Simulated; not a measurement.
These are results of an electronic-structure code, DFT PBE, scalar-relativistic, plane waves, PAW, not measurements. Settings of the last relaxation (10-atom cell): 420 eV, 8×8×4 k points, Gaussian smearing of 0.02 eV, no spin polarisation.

The zero of energy is the elements' standard structures at the same level (O₂ as a molecule); no fitted shifts are applied.

Question: Suggest a trial structure for a tetragonal narrow-gap semiconductor with formula Bi2Te2O, with a gap near 0.5 eV, a formation energy near −0.47 eV/atom and about 29 Å³ per atom, in a cell of 10 atoms.

Answer: Bi2Te2O, space group P4/nmm (No. 129). Bi on its first site has 1 Te at 2.89 Å and 4 Te at 3.12 Å; around Bi on its second site lie 4 O at 2.42 Å, 4 Te at 3.43 Å, 4 Bi at 3.82 Å and 1 Te at 4.08 Å; Te on its first site is surrounded by 1 Bi at 2.89 Å; O is surrounded by 4 Bi at 2.42 Å; 1 more site not described.

```cif
data_structure
_symmetry_space_group_name_H-M 'P4/nmm:1'
_symmetry_Int_Tables_number 129
_cell_length_a 4.2222
_cell_length_b 4.2222
_cell_length_c 16.4248
_cell_angle_alpha 90.000
_cell_angle_beta 90.000
_cell_angle_gamma 90.000
_cell_volume 292.81
loop_
_atom_site_label
_atom_site_type_symbol
_atom_site_symmetry_multiplicity
_atom_site_Wyckoff_symbol
_atom_site_fract_x
_atom_site_fract_y
_atom_site_fract_z
_atom_site_occupancy
Bi1 Bi 2 c 0.00000 0.50000 0.64798 1
Bi2 Bi 2 c 0.50000 0.00000 0.92762 1
Te1 Te 2 c 0.00000 0.50000 0.82422 1
Te2 Te 2 c 0.50000 0.00000 0.59280 1
O1 O 2 a 0.50000 0.50000 0.00000 1
```

| Item | Value |
| --- | --- |
| Volume per atom | 29.3 Å³ |
| Density | 7.8 g/cm³ |
| Energy over the elements | −0.469 eV/atom |
| Gap on the 8×8×4 mesh of the 10-atom cell | 0.49 eV |

The structure comes from a proposed guess, relaxed at this level; another structure or a mixture of phases may lie lower. Other answers may fit too; this one was computed.

No dispersion correction is applied, so the spacing and binding between layers, chains or molecules are poorly described. Spin–orbit coupling, which can matter for Bi and Te, is left out. Kohn–Sham gaps at this level usually fall short of measured ones. The missing spin–orbit coupling can work the other way here. The reference form of Te is held partly by dispersion forces, which this level lacks. A later test with randomly moved atoms ended 2 meV/atom lower, in P2_1 at a loose tolerance, which is no clear verdict on its stability.

Time and hardware: of two of the runs behind this (PBE cell relaxation; inputs of 10 atoms), the shorter took 16 s of wall time and the longer 6.1 min, on one thread of Intel Xeon 6975P-C (Granite Rapids). Launch command: `dft run input.yaml --threads 1 --pin off --max-ram 2560MiB --backend cpu --events-out ev --progress --plain --runs-dir out`. The hosts were shared with other jobs. The program was a development build.
